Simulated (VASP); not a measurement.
# Pb(100)-c(2x2)-N, bridge site in VASP, part 2 of 3

Aim: model Pb(100)-c(2x2)-N, bridge site by a slab and find how far its highest filled level lies below the vacuum.

VASP 6.6.1; PBE, spin-polarised, with small moments to start from; plane waves and PAW (Pb, N).

So far. Step 2 (Surface relaxation): The run ended after 17 ionic steps, 0.187 eV below its first step, once the forces on the free atoms met EDIFFG = -0.03.

### Step 3. Potential and states of the slab

A static run writes the electrostatic potential without exchange and correlation (LVHAR), which is flat in the vacuum and gives the level to count from. The dipole correction cancels the field that unlike faces would set up across the vacuum.

INCAR reads:

```
SYSTEM = Pb8N
PREC = Normal
ENCUT = 400
EDIFF = 1E-06
NELM = 120
ISMEAR = -1
SIGMA = 0.1
LREAL = .FALSE.
ALGO = Fast
GGA = PE
NBANDS = 49
ISPIN = 2
MAGMOM = 0.6 0.6 0.6 0.6 0.6 0.6 0.6 0.6 0.6
LORBIT = 11
LWAVE = .TRUE.
LCHARG = .TRUE.
IDIPOL = 3
LDIPOL = .TRUE.
DIPOL = 0.5 0.5 0.496
LVHAR = .TRUE.
LVACPOTAV = .TRUE.
LELF = .TRUE.
NEDOS = 1500
```

POSCAR reads:

```
Pb8N
1.0
    4.9500000000      0.0000000000      0.0000000000
    0.0000000000      4.9500000000      0.0000000000
    0.0000000000      0.0000000000     25.7794162949
Pb N
8 1
Direct
    0.0065081618      0.5065081618      0.3238373530
    0.4934918382      0.9934918382      0.3238373530
    0.0011645819      0.9988354181      0.4204034368
    0.4988354181      0.5011645819      0.4204034368
    0.0071565349      0.5071565349      0.5201258772
    0.4928434651      0.9928434651      0.5201258772
    0.9981642175      0.0018357825      0.6279846001
    0.5018357825      0.4981642175      0.6279846001
    0.2500000000      0.7500000000      0.6754223568
```

KPOINTS reads:

```
Automatic mesh
0
Gamma
6 6 1
0 0 0
```

KPOINTS_OPT reads:

```
Line mode
14
Line-mode
Reciprocal
  0.50000000   0.50000000   0.00000000 M
  0.00000000   0.00000000   0.00000000 GAMMA

  0.00000000   0.00000000   0.00000000 GAMMA
  0.00000000   0.50000000   0.00000000 X

  0.00000000   0.50000000   0.00000000 X
  0.50000000   0.50000000   0.00000000 M
```

PAW data sets: Pb and N (PBE family, release 64).

Started as:

```sh
mpirun -np 4 vasp_std
```

The program printed:

```text
[banner, memory and clock lines left out]
running    4 mpi-ranks, on    1 nodes
 distrk:  each k-point on    4 cores,    1 groups
 distr:  one band on    1 cores,    4 groups

 POSCAR found type information on POSCAR PbN
 POSCAR found :  2 types and       9 ions
 LDA part: xc-table for (Slater+PW92), standard interpolation
|                                                                             |
|           W    W    AA    RRRRR   N    N  II  N    N   GGGG   !!!           |
|           W    W   A  A   R    R  NN   N  II  NN   N  G    G  !!!           |
|           W    W  A    A  R    R  N N  N  II  N N  N  G       !!!           |
|           W WW W  AAAAAA  RRRRR   N  N N  II  N  N N  G  GGG   !            |
|           WW  WW  A    A  R   R   N   NN  II  N   NN  G    G                |
|           W    W  A    A  R    R  N    N  II  N    N   GGGG   !!!           |
|                                                                             |
|     The number of bands has been changed from the values supplied in        |
|     The orbitals not found in the WAVECAR file will be initialized with     |
|     random numbers, which is usually adequate. For correlated               |
|     calculations, however, you should redo the groundstate calculation.     |
|     I found NBANDS = 49. Now, NBANDS = 52.                                  |
|                                                                             |

 POSCAR, INCAR and KPOINTS ok, starting setup
 FFT: planning ... GRIDC
 FFT: planning ... GRID_SOFT
 FFT: planning ... GRID
 WAVECAR not read
 entering main loop
       N       E                     dE             d eps       ncg     rms          rms(c)
DAV:   1     0.175703113496E+03    0.17570E+03   -0.84114E+03  2704   0.397E+02
DAV:   2    -0.564975997364E+01   -0.18135E+03   -0.16832E+03  3664   0.856E+01
DAV:   3    -0.357609722914E+02   -0.30111E+02   -0.28971E+02  3404   0.371E+01
DAV:   4    -0.370276748920E+02   -0.12667E+01   -0.12636E+01  3440   0.823E+00
DAV:   5    -0.370519511654E+02   -0.24276E-01   -0.24273E-01  3560   0.113E+00    0.212E+01
RMM:   6    -0.494821927289E+02   -0.12430E+02   -0.30554E+00  3355   0.329E+00    0.240E+01
RMM:   7    -0.444422896249E+02    0.50399E+01   -0.54804E+00  3526   0.465E+00    0.149E+01
RMM:   8    -0.326432874356E+02    0.11799E+02   -0.11895E+00  3186   0.229E+00    0.813E+00
RMM:   9    -0.313671259454E+02    0.12762E+01   -0.50403E-01  3364   0.143E+00    0.355E+00
RMM:  10    -0.315842186029E+02   -0.21709E+00   -0.42432E-02  3515   0.513E-01    0.292E+00
RMM:  11    -0.318769993641E+02   -0.29278E+00   -0.14115E-01  3343   0.948E-01    0.169E+00
RMM:  12    -0.319861287603E+02   -0.10913E+00   -0.25950E-02  3425   0.443E-01    0.141E+00
RMM:  13    -0.322816667768E+02   -0.29554E+00   -0.81603E-02  3673   0.533E-01    0.118E+00
RMM:  14    -0.327299351829E+02   -0.44827E+00   -0.14153E-01  4044   0.649E-01    0.109E+00
RMM:  15    -0.328433536222E+02   -0.11342E+00   -0.33497E-02  3843   0.375E-01    0.617E-01
RMM:  16    -0.329374732293E+02   -0.94120E-01   -0.72166E-02  4041   0.461E-01    0.287E-01
RMM:  17    -0.329831204060E+02   -0.45647E-01   -0.10861E-02  3767   0.222E-01    0.185E-01
RMM:  18    -0.330229175703E+02   -0.39797E-01   -0.41225E-03  3711   0.135E-01    0.121E-01
RMM:  19    -0.330916220326E+02   -0.68704E-01   -0.68785E-03  3896   0.142E-01    0.816E-02
RMM:  20    -0.331183523877E+02   -0.26730E-01   -0.15589E-03  3761   0.709E-02    0.659E-02
RMM:  21    -0.331315660379E+02   -0.13214E-01   -0.37864E-04  3746   0.387E-02    0.518E-02
RMM:  22    -0.331585503266E+02   -0.26984E-01   -0.10168E-03  3953   0.552E-02    0.374E-02
RMM:  23    -0.331643743328E+02   -0.58240E-02   -0.15142E-04  3728   0.213E-02    0.288E-02
RMM:  24    -0.331717634071E+02   -0.73891E-02   -0.84903E-05  3843   0.183E-02    0.185E-02
RMM:  25    -0.331805071629E+02   -0.87438E-02   -0.12524E-04  3949   0.176E-02    0.107E-02
RMM:  26    -0.331809292344E+02   -0.42207E-03   -0.12345E-05  3486   0.581E-03    0.798E-03
RMM:  27    -0.331824568160E+02   -0.15276E-02   -0.20978E-05  3701   0.783E-03    0.581E-03
RMM:  28    -0.331827230099E+02   -0.26619E-03   -0.46680E-06  3471   0.341E-03    0.289E-03
RMM:  29    -0.331827794487E+02   -0.56439E-04   -0.10767E-06  3277   0.169E-03    0.164E-03
RMM:  30    -0.331828184694E+02   -0.39021E-04   -0.96728E-07  3345   0.140E-03    0.127E-03
RMM:  31    -0.331828264007E+02   -0.79313E-05   -0.24310E-07  3002   0.759E-04    0.756E-04
RMM:  32    -0.331828320057E+02   -0.56050E-05   -0.13707E-07  2976   0.659E-04    0.569E-04
RMM:  33    -0.331828339042E+02   -0.18985E-05   -0.51178E-08  2784   0.472E-04    0.502E-04
RMM:  34    -0.331828350104E+02   -0.11062E-05   -0.87177E-09  2495   0.363E-04    0.353E-04
RMM:  35    -0.331828364439E+02   -0.14336E-05   -0.37706E-08  2739   0.442E-04    0.195E-04
RMM:  36    -0.331828366183E+02   -0.17437E-06   -0.36095E-09  2336   0.339E-04
|                                                                             |
|           W    W    AA    RRRRR   N    N  II  N    N   GGGG   !!!           |
|           W    W   A  A   R    R  NN   N  II  NN   N  G    G  !!!           |
|           W    W  A    A  R    R  N N  N  II  N N  N  G       !!!           |
|           W WW W  AAAAAA  RRRRR   N  N N  II  N  N N  G  GGG   !            |
|           WW  WW  A    A  R   R   N   NN  II  N   NN  G    G                |
|           W    W  A    A  R    R  N    N  II  N    N   GGGG   !!!           |
|                                                                             |
|     Did not find any points to average over, which means that no vacuum     |
|     field-free region was found. Please increase the size of  your cell     |
|     in the dimension of the dipole correction to obtain accurate            |
|     workfunction values.                                                    |
|                                                                             |

   1 F= -.33182837E+02 E0= -.33103498E+02  d E =-.158678E+00  mag=    -0.0000
 Start KPOINTS_OPT (optional k-point list driver)
k-point batch [1-13\42]
       N       E                     dE             ncg
DAV:   1    -0.363012430967E+03   -0.66617E+04     2704
DAV:   2    -0.257398210858E+04   -0.22110E+04     3616
DAV:   3    -0.288572037648E+04   -0.31174E+03     3520
DAV:   4    -0.290093012683E+04   -0.15210E+02     3640
DAV:   5    -0.290123598749E+04   -0.30586E+00     3660
DAV:   6    -0.290124478327E+04   -0.87958E-02     3668
DAV:   7    -0.290124513999E+04   -0.35672E-03     3752
DAV:   8    -0.290124515295E+04   -0.12965E-04     3420
DAV:   9    -0.290124515357E+04   -0.61124E-06     2672
[...]
k-point batch [40-42\42]
       N       E                     dE             ncg
DAV:   1     0.718796403767E+04   -0.28164E+04      624
DAV:   2     0.669319652217E+04   -0.49477E+03      832
DAV:   3     0.662970544864E+04   -0.63491E+02      824
DAV:   4     0.662636813559E+04   -0.33373E+01      864
DAV:   5     0.662630674501E+04   -0.61391E-01      832
DAV:   6     0.662630453594E+04   -0.22091E-02      872
DAV:   7     0.662630444420E+04   -0.91741E-04      856
DAV:   8     0.662630444139E+04   -0.28122E-05      760
DAV:   9     0.662630444122E+04   -0.16993E-06      592
 writing wavefunctions
```

Elapsed: 7 min, on 4 MPI ranks of AMD EPYC 7R43, shared host; peak memory 1.3 GiB; 28 min of CPU time.

Parts of OUTCAR (step 3):

```text
 Found     13 irreducible k-points:

   k-points           NKPTS =     13   k-points in BZ     NKDIM =     13   number of bands    NBANDS=     52

   NELECT =      37.0000    total number of electrons

 dipolmoment           0.000000      0.000000      0.241556 electrons x Angstroem

 E-fermi :  -0.9004

 spin component 1
 k-point     1 :       0.0000    0.0000    0.0000
  band No.  band energies     occupation
    ...
     15      -2.0320      0.99999
     16      -1.9092      0.99996
     17      -1.7816      0.99985
     18      -1.2247      0.96239
     19      -1.0959      0.87595
     20      -0.1606      0.00061
     21       0.0824      0.00005
     22       0.1184      0.00004
     23       0.1722      0.00002
     24       1.0980      0.00000
    ...

 k-point     2 :       0.1667    0.0000    0.0000
  band No.  band energies     occupation
    ...
     15      -2.1526      1.00000
     16      -1.8556      0.99993
     17      -1.7044      0.99968
     18      -1.1897      0.94749
     19      -1.0799      0.85751
     20      -0.6334      0.06472
     21       0.1691      0.00002
     22       0.6239      0.00000
     23       0.7555      0.00000
     24       0.8712      0.00000
    ...

 k-point     3 :       0.3333    0.0000    0.0000
  band No.  band energies     occupation
    ...
     14      -2.1402      1.00000
     15      -1.9669      0.99998
     16      -1.8224      0.99990
     17      -1.3911      0.99266
     18      -1.2398      0.96749
     19      -0.8650      0.41233
     20      -0.4428      0.01019
     21      -0.3212      0.00304
     22      -0.2067      0.00097
     23       0.1865      0.00002
    ...

 k-point     4 :       0.5000    0.0000    0.0000
  band No.  band energies     occupation
    ...
     14      -1.9283      0.99997
     15      -1.8435      0.99992
     16      -1.7098      0.99969
     17      -1.6535      0.99946
     18      -1.5091      0.99773
     19      -0.8200      0.30907
     20      -0.7950      0.25842
     21      -0.4805      0.01478
     22       0.0072      0.00011
     23       0.0268      0.00009
    ...

  Total       -1.2020503     -1.2020503     -0.4354356     -0.3143868     -0.0000000     -0.0000000
  in kB       -3.0489461     -3.0489461     -1.1044626     -0.7974278     -0.0000000     -0.0000000
  external PRESSURE =      -2.4007849 kB  Pullay stress =       0.0000000 kB

 POSITION                                       TOTAL-FORCE (eV/Angst)
 -----------------------------------------------------------------------------------
      0.03222      2.50722      8.34834        -0.009599     -0.009599      0.018220
      2.44278      4.91778      8.34834         0.009599      0.009599      0.018220
      0.00576      4.94424     10.83776         0.005047     -0.005047     -0.014901
      2.46924      2.48076     10.83776        -0.005047      0.005047     -0.014901
      0.03542      2.51042     13.40854        -0.010713     -0.010713     -0.017224
      2.43958      4.91458     13.40854         0.010713      0.010713     -0.017224
      4.94091      0.00909     16.18908         0.001682     -0.001682      0.002252
      2.48409      2.46591     16.18908        -0.001682      0.001682      0.002252
      1.23750      3.71250     17.41199        -0.000000     -0.000000      0.023306
 -----------------------------------------------------------------------------------
    total drift:                                0.000000      0.000000     -0.000290

  FREE ENERGIE OF THE ION-ELECTRON SYSTEM (eV)
  ---------------------------------------------------
  free  energy   TOTEN  =       -33.1828366183 eV

  energy  without entropy=      -33.0241584357  energy(sigma->0) =      -33.10349753

 vacuum level on the upper side and lower side of the slab         4.704         2.915

 total charge
# of ion       s       p       d       tot
------------------------------------------
    1        1.725   1.250   0.046   3.021
    2        1.725   1.250   0.046   3.021
    3        1.749   1.299   0.069   3.118
    4        1.749   1.299   0.069   3.118
    5        1.728   1.273   0.058   3.059
    6        1.728   1.273   0.058   3.059
    7        1.717   1.368   0.138   3.224
    8        1.717   1.368   0.138   3.224
    9        1.332   2.138   0.000   3.470
--------------------------------------------------
tot         15.172  12.521   0.621  28.313

 magnetization (x)
# of ion       s       p       d       tot
------------------------------------------
    1        0.000   0.000   0.000   0.000
    2        0.000   0.000   0.000   0.000
    3        0.000  -0.000   0.000  -0.000
    4        0.000  -0.000   0.000  -0.000
    5        0.000   0.000  -0.000   0.000
    6        0.000   0.000  -0.000   0.000
    7        0.000  -0.000  -0.000  -0.000
    8        0.000  -0.000  -0.000  -0.000
    9       -0.000  -0.000   0.000  -0.000
--------------------------------------------------
tot          0.000  -0.000   0.000   0.000

[... 7 parts as in an earlier step ...]

[... 10 further parts left out ...]
```

With spin, VASP writes an ELF for each channel.

This step gave:

```yaml
electronic_cycles: 36
fermi_energy: -0.9004 eV
dos_at_the_fermi_level: 4.763 states/eV/cell
dipole_moment: 0, 0, 0.2416 e·Å
vacuum_levels: 4.704, 2.915 eV
work_functions_of_the_upper_and_lower_face: 5.604, 3.815 eV
```

Spin up. The electronic bands at the labelled points (eV, zero at the Fermi level; # counts the bands kept):

```csv
point,#15,#16,#17,#18,#19,#20,#21,#22
M,-2.19,-1.88,-0.83,0.06,0.38,1.32,1.45,2.10
0.54 of the way,-1.19,-0.81,-0.15,0.61,0.85,1.17,1.31,1.40
Γ,-1.01,-0.88,-0.32,-0.20,0.74,0.98,1.02,1.07
0.54 of the way,-1.03,-0.56,-0.40,-0.11,0.33,0.99,1.08,1.26
X,-0.81,-0.75,-0.61,0.08,0.11,0.42,0.91,0.93
0.46 of the way,-1.37,-0.57,-0.39,-0.36,0.24,0.92,1.53,1.84
M,-2.19,-1.88,-0.83,0.06,0.38,1.32,1.45,2.10
```

Of the projections kept (Pb, N), the largest for each band there; the rest of the weight can lie on other orbitals:

```csv
point,#15,#16,#17,#18,#19,#20,#21,#22
M,Pb 0.76,Pb 0.94,Pb 0.71,Pb 0.59,Pb 0.75,Pb 0.93,Pb 0.79,Pb 0.89
Γ,Pb 0.90,N 0.83,Pb 1.00,Pb 0.88,Pb 0.97,Pb 0.99,Pb 0.99,Pb 1.00
X,Pb 0.96,Pb 0.87,Pb 0.98,Pb 0.98,Pb 0.95,Pb 0.98,Pb 0.92,Pb 0.99
M,Pb 0.76,Pb 0.94,Pb 0.71,Pb 0.59,Pb 0.75,Pb 0.93,Pb 0.79,Pb 0.89
```

The density of states has structure finer than the step of the table below, so its rows give means over 0.5 eV, whole bins alone (the curve runs from -12.0 to 7.95 eV). Peaks (eV: height): total -2.15: 7.88, -0.26: 6.10, 3.30: 7.40, 5.55: 8.60; Pb s -8.33: 4.71, -7.39: 4.80; Pb p -2.15: 4.19, 3.23: 4.06, 4.10: 3.80, 5.33: 3.01; N s -8.33: 0.066, -6.37: 0.219, -2.15: 0.033, 4.68: 0.0392.

Means over bins of 0.073 eV. The density of states by energy, zero at the Fermi level; means over each step; values in states/eV/cell:

```csv
energy (eV),total,Pb s,Pb p,Pb d,N s,N p
-11.5,0.0643,0.0498,9.6e-4,0,2.4e-4,0
-11.0,0.758,0.585,0.0192,0,0.00294,0
-10.5,1.14,0.866,0.0474,4.6e-4,0.00355,0
-10.0,1.44,1.08,0.0756,0.00274,0.0128,2.4e-4
-9.5,2.56,1.92,0.150,0.00819,0.0205,0.00257
-9.0,2.31,1.76,0.126,0.0101,0.0129,0.0102
-8.5,4.78,3.70,0.242,0.0281,0.0440,0.0480
-8.0,5.07,4.08,0.192,0.0357,0.0309,0.0536
-7.5,5.61,4.66,0.173,0.0376,0.0341,0.0502
-7.0,4.46,3.66,0.148,0.0293,0.0937,0.0337
-6.5,3.16,2.41,0.114,0.0265,0.193,0.0443
-6.0,0.586,0.414,0.0233,0.00540,0.0533,0.0109
-5.5,0.00673,0.00461,1.3e-4,0,6.8e-4,1.1e-4
-5.0,0,0,0,0,0,0
-4.5,2.4e-4,0,1.7e-5,0,0,0
-4.0,0.0380,3.2e-4,0.0226,0,6.0e-7,0.00112
-3.5,1.12,0.0176,0.660,0.00920,0.00158,0.0394
-3.0,3.04,0.0691,1.73,0.0404,0.00647,0.196
-2.5,6.14,0.170,3.33,0.113,0.0156,0.522
-2.0,7.37,0.329,3.94,0.144,0.0252,0.569
-1.5,5.82,0.290,2.84,0.159,0.00902,0.651
-1.0,6.44,0.349,2.77,0.221,0.00996,1.09
-0.5,5.22,0.272,2.45,0.185,0.0111,0.618
0.0,4.96,0.247,2.40,0.195,0.00673,0.476
0.5,5.09,0.192,2.74,0.267,0.00277,0.251
1.0,6.04,0.209,3.21,0.331,0.00411,0.291
1.5,5.67,0.193,3.03,0.304,0.00754,0.254
2.0,6.49,0.202,3.61,0.400,0.00923,0.169
2.5,6.38,0.183,3.54,0.427,0.0134,0.164
3.0,6.64,0.158,3.75,0.448,0.00954,0.121
3.5,6.50,0.157,3.43,0.430,0.0210,0.129
4.0,6.71,0.117,3.49,0.472,0.0264,0.102
4.5,5.81,0.114,2.63,0.411,0.0331,0.114
5.0,6.43,0.103,2.39,0.492,0.0318,0.116
5.5,8.31,0.122,2.73,0.676,0.0273,0.107
6.0,7.14,0.117,1.91,0.704,0.00924,0.142
6.5,8.76,0.161,1.49,1.19,0.00802,0.152
7.0,9.47,0.188,0.954,1.67,0.0103,0.160
7.5,10.3,0.177,0.889,2.05,0.0113,0.134
```

Zero at the Fermi level. Table of planar average of the electrostatic potential by height:

```csv
height (Å),planar average of the electrostatic potential (eV)
0.0,4.08
0.5,3.82
1.0,3.82
1.5,3.82
2.0,3.82
2.5,3.82
3.0,3.82
3.5,3.82
4.0,3.82
4.5,3.82
5.0,3.81
5.5,3.77
6.0,3.66
6.5,3.32
7.0,2.28
7.5,-2.38
8.0,-7.42
8.5,-8.48
9.0,-5.08
9.5,-0.330
10.0,-3.07
10.5,-7.64
11.0,-8.44
11.5,-4.84
12.0,0.0558
12.5,-2.17
13.0,-7.11
13.5,-8.55
14.0,-5.41
14.5,-0.0594
15.0,0.662
15.5,-4.37
16.0,-8.12
16.5,-7.49
17.0,-3.94
17.5,0.352
18.0,3.95
18.5,5.26
19.0,5.53
19.5,5.59
20.0,5.60
20.5,5.61
21.0,5.61
21.5,5.61
22.0,5.61
22.5,5.61
23.0,5.61
23.5,5.61
24.0,5.61
24.5,5.61
25.0,5.61
25.5,4.97
```

Density of states in the PAW spheres, an atom over height of the layer and energy from the Fermi level.

Ten even steps from '_' (0.00 states/eV) to '@' (1.09 states/eV), each cell a mean:
```
==::--::::
==..==::==
==::==::++
--------%%
------==@@
====----++
++++--==++
--++==++++
..--------
..::::....
__________
__________
__________
__________
__________
__________
__________
____..==..
::::::**::
==++==--..
**##++--__
**==++--__
```
Columns: height of the layer (Å) from 8.3 to 17.4 (not evenly spaced); rows upwards: energy from the Fermi level (eV) from -7.9 to 0.5.

Spin down. Electronic bands along the path, in eV, zero at the Fermi level; # counts the bands kept:

```csv
point,#15,#16,#17,#18,#19,#20,#21,#22
M,-2.19,-1.88,-0.83,0.06,0.38,1.32,1.45,2.10
0.54 of the way,-1.19,-0.81,-0.15,0.61,0.85,1.17,1.31,1.40
Γ,-1.01,-0.88,-0.32,-0.20,0.74,0.98,1.02,1.07
0.54 of the way,-1.03,-0.56,-0.40,-0.11,0.33,0.99,1.08,1.26
X,-0.81,-0.75,-0.61,0.08,0.11,0.42,0.91,0.93
0.46 of the way,-1.37,-0.57,-0.39,-0.36,0.24,0.92,1.53,1.84
M,-2.19,-1.88,-0.83,0.06,0.38,1.32,1.45,2.10
```

Of the projections kept (Pb, N), the largest for each band there; the rest of the weight can lie on other orbitals:

```csv
point,#15,#16,#17,#18,#19,#20,#21,#22
M,Pb 0.76,Pb 0.94,Pb 0.71,Pb 0.59,Pb 0.75,Pb 0.93,Pb 0.79,Pb 0.89
Γ,Pb 0.90,N 0.83,Pb 1.00,Pb 0.88,Pb 0.97,Pb 0.99,Pb 0.99,Pb 1.00
X,Pb 0.96,Pb 0.87,Pb 0.98,Pb 0.98,Pb 0.95,Pb 0.98,Pb 0.92,Pb 0.99
M,Pb 0.76,Pb 0.94,Pb 0.71,Pb 0.59,Pb 0.75,Pb 0.93,Pb 0.79,Pb 0.89
```

ELF of up spins in the ca plane at fractional y = 0.002, with atoms of Pb within 0.2 Å of it. It is the smooth field of the valence electrons, not physical close to the nuclei.

Ten even steps from '0' (0.00) to '9' (0.95), each cell a mean:
```
13699999962111114899999852000000000000000000
22589999842122113799999862000000000000000000
43357887533455422479998741000000000000000000
75334543235788752235665310000000000000000000
97432222258999985211211000000000000000000000
98632111369999996210000000000000000000000000
98632111369999997310000111000000000000000000
98532111258999986211112232210000000000000000
86433332246899874212223443210000000000000000
54346765434577643245544443210000000000000000
33478998632233322478875433210000000000000000
23589999852111123699998532100000000000000000
13699999963111124899999741000000000000000000
```
Columns run along c (16.0 Å, from fractional 0.34 to 0.96 of the cell), rows up along a (5.0 Å). Atoms in or near the plane, at fractional coordinates: Pb at (0.42, 0.00), Pb at (0.52, 0.49), Pb at (0.63, 0.00).

Electrostatic potential energy in the ca plane at fractional y = 0.002, with atoms of Pb within 0.2 Å of it. With pseudopotentials it is smooth inside the atoms' cores, unlike the true potential.

Values in eV, 7 rows by 16 columns, each cell a mean:
```
  0 -24 -29  -5   2   2 -14 -31 -14   3   4   5   5   5   5   5
 -1  -6  -9   0  -5  -1  -2 -11  -2   3   4   5   5   5   5   5
-16   1   1  -6 -27 -17   1   2   3   4   4   5   5   5   5   5
-23   1   2 -11 -33 -24   1   3   4   5   5   5   5   5   5   5
-13   0   0  -5 -24 -14   1   1   3   5   5   5   5   5   5   5
 -1 -12 -17  -1  -2   0  -5 -18  -4   4   5   5   5   5   5   5
 -1 -27 -31  -6   2   2 -16 -33 -16   3   5   5   5   5   5   5
```
Columns run along c (16.0 Å, from fractional 0.34 to 0.96 of the cell; values clipped at the 3rd and 97th percentile), rows up along a (5.0 Å). Atoms in or near the plane, at fractional coordinates: Pb at (0.42, 0.00), Pb at (0.52, 0.49), Pb at (0.63, 0.00).

[end of part 2 of 3]

[Lines on the potential files, build, host, timing and source positions are cut from VASP's logs without a mark.]

[Logs are printed without paths, hosts, clocks, repeated set-up lines and the standing remarks that a program may print on its own settings, such as how far it seeks lower states.]

[Hosts, paths, dates, database ids (printed as entryN), source tags and the programs' standing remarks are cut or masked in the printed files.]

[In band tables of VASP the shares of atoms and orbitals are scaled to a sum of 1 inside the atoms' spheres.]

[Runs that stopped without an error message from VASP are left out.]
